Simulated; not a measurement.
The calculation used DFT PBE, scalar-relativistic, plane waves, PAW. All cells share a 420 eV cutoff and Γ-centred k meshes spaced at most about 0.3 Å⁻¹ (about 0.25 or finer for metals, 2π included). No spin polarisation.

Temperature and zero-point effects are left out.

Compare these two cells of Sn2PbO2, each relaxed at this level.

A.

```
CELL_PARAMETERS angstrom
1.61754 -9.27511 0.00000
1.61754 9.27511 0.00000
0.00000 0.00000 3.37392
ATOMIC_POSITIONS crystal
Sn 0.16972 0.83028 0.00000
Sn 0.83028 0.16972 0.00000
Pb 0.00000 0.00000 0.00000
O 0.33879 0.66121 0.50000
O 0.66121 0.33879 0.50000
```

B.

```
CELL_PARAMETERS angstrom
5.08587 0.00000 0.00000
-2.54293 4.40449 0.00000
0.00000 0.00000 4.32354
ATOMIC_POSITIONS crystal
Sn 0.33333 0.66667 0.50000
Sn 0.66667 0.33333 0.50000
Pb 0.00000 0.00000 0.00000
O 0.33333 0.66667 0.00000
O 0.66667 0.33333 0.00000
```

**Question.** Which would you expect to be lower, and how large is the difference?

**Answer.** B is lower, by 17 meV/atom. A has space group Cmmm (No. 65), 20.2 Å³/atom and no gap on its mesh; B has space group P6/mmm (No. 191), 19.4 Å³/atom and no gap. Counting O atoms around Pb and Sn (those within 1.25 times the shortest such distance or 1.15 times the sum of covalent radii, 1.27 where that leaves under three; the shortest distance is added where it exceeds 1.18 times the sum of covalent radii), A has Sn 4, Pb 8 from 3.8 Å and B has Sn 2, Pb 6 from 2.9 Å. The denser one is the lower, and pressure would at first widen the difference. In A, Sn is surrounded by 4 O at 2.34 Å and 1 Pb at 3.15 Å; around Pb lie 2 Sn at 3.15 Å, 4 Pb at 3.24–3.37 Å and 8 O at 3.80 Å; O has 4 Sn at 2.34 Å, 4 O at 3.24–3.37 Å, 2 Sn at 3.56 Å, 2 O at 3.67 Å and 4 Pb at 3.80 Å. In B, Sn is surrounded by 2 O at 2.16 Å; Pb is surrounded by 6 O at 2.94 Å; O has 2 Sn at 2.16 Å, 3 O at 2.94 Å and 3 Pb at 2.94 Å. Both come from invented guesses. The lowest form computed isn't among them: it has space group P3m1 (No. 156), 23.0 Å³/atom and lies 257 meV/atom below the best shown.

For metals, differences of a few meV/atom aren't resolved. These runs have no spin–orbit coupling, which can matter for Pb. Cells relaxed within their symmetry can be saddle points. Some candidate types were left out of the draw beforehand, so a known form may be missing.
